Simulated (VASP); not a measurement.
Input of a VASP 6.6.1 run:

The input INCAR:

```
PREC = Accurate
ENCUT = 600
EDIFF = 1E-6
ISMEAR = 0
SIGMA = 0.03
LREAL = F
LASPH = T
NELM = 80
ALGO = Normal
ISIF = 3
LWAVE = F
LCHARG = F
GGA = PS
IBRION = 2
NSW = 90
EDIFFG = -0.01
KPAR = 4
```

The input KPOINTS:

```
Automatic mesh
0
Gamma
  8 6 6
```

File POSCAR:

```
InGa3N4
1.0
   -3.2319284200      0.0000000000      0.0000000000
    0.0000000000      0.0000000000     -5.2503591900
    0.0000000000     -5.5978642400      0.0000000000
In Ga N
1 3 4
Direct
    0.5000000000      0.0000000000      0.1666666700
    0.0000000000      0.0000000000      0.6666666700
    0.0000000000      0.5000000000      0.3333333300
    0.5000000000      0.5000000000      0.8333333300
    0.5000000000      0.6250000000      0.1666666700
    0.0000000000      0.6250000000      0.6666666700
    0.0000000000      0.1250000000      0.3333333300
    0.5000000000      0.1250000000      0.8333333300
```

Potentials or basis: VASP PAW PBE potentials, release 64 (In_d, Ga_d, N).

The run is started by

```bash
$ cat potpaw_PBE.64/In_d/POTCAR potpaw_PBE.64/Ga_d/POTCAR potpaw_PBE.64/N/POTCAR > POTCAR
$ mpirun -np 4 vasp_std > vasp.out
```

Problem. Estimate the relaxed volume.

Solution. 12.32 Å³/atom.

Problem. Predict the space group after relaxing (to 0.05 Å).

Solution. Pm (No. 6).

Step by step:
```tsv
step	energy change (eV)	largest force (eV/Å)	pressure (GPa)	volume (Å³)
1	0.0000	3.7821	10.21	94.99
2	-0.4987	0.8037	-10.07	105.78
3	-0.7207	0.6731	-4.29	101.49
4	-0.8000	0.3302	1.30	97.89
5	-0.8022	0.3002	0.53	98.38
6	-0.8113	0.1023	0.09	98.52
7	-0.8114	0.1165	0.02	98.53
8	-0.8125	0.0489	0.00	98.56
9	-0.8125	0.0439	-0.05	98.57
10	-0.8128	0.0314	0.05	98.53
11	-0.8129	0.0353	0.08	98.51
12	-0.8130	0.0110	-0.06	98.58
13	-0.8130	0.0116	-0.07	98.58
14	-0.8130	0.0114	0.04	98.52
15	-0.8130	0.0105	0.01	98.53
16	-0.8130	0.0104	0.02	98.53
17	-0.8130	0.0041	0.01	98.54
```

Caveat: the PAW data sets were made with another functional, which shifts forces and pressure a little.

Cost: the PBEsol cell relaxation behind this (8 atoms in its input) took 20 min (wall time) on 4 MPI ranks of Intel Xeon Platinum 8488C (Sapphire Rapids). The host was shared with other jobs.
